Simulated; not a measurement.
## Two states of MnNb

```yaml
crystal:
  lattice:
    - [3.12921, -0.01779, -0.02464]
    - [-0.01779, 3.01278, 0.02172]
    - [-0.02464, 0.02172, 3.10328]
  atoms:
    - { symbol: Mn, position: [0.99242, 0.01765, 0.98241] }
    - { symbol: Nb, position: [0.53710, 0.49850, 0.51744] }
```

The numbers come from plane-wave PAW DFT: r2SCAN, with U_eff = 3.79 eV on Mn d (all-electron-ortho-atomic projectors), 500 eV, 6×6×6 (shifted by 0.5, 0.5, 0.5 steps) k points, gaussian occupations (width 0.0169 eV). Nothing was relaxed.

State A: Mn1 up, Nb2 down (collinear spin). State B: no moments (no spin polarisation).

Q: Compare the two self-consistent states.

A: State A is lower by 480.4 meV an atom at zero smearing.

```csv
state,free energy (meV/atom),largest moment in a small sphere (μB),net moment (μB/cell),gap on mesh (eV),pressure (GPa),largest force (eV/Å)
A,0.0,3.87,3.38,metal,34.6,1.72
B,480.4,0.00,0.00,metal,4.6,1.73
```

Origin: a cell with some sites substituted, so it need not be a known compound. Caveats: the k mesh is coarse if the cell is a metal; atoms or cell far from equilibrium.

Timing: of two timed runs behind this (inputs of 2 atoms), the shorter took 46 s of wall time and the longer 60 s, on one thread (processor not recorded). The program was a development build.
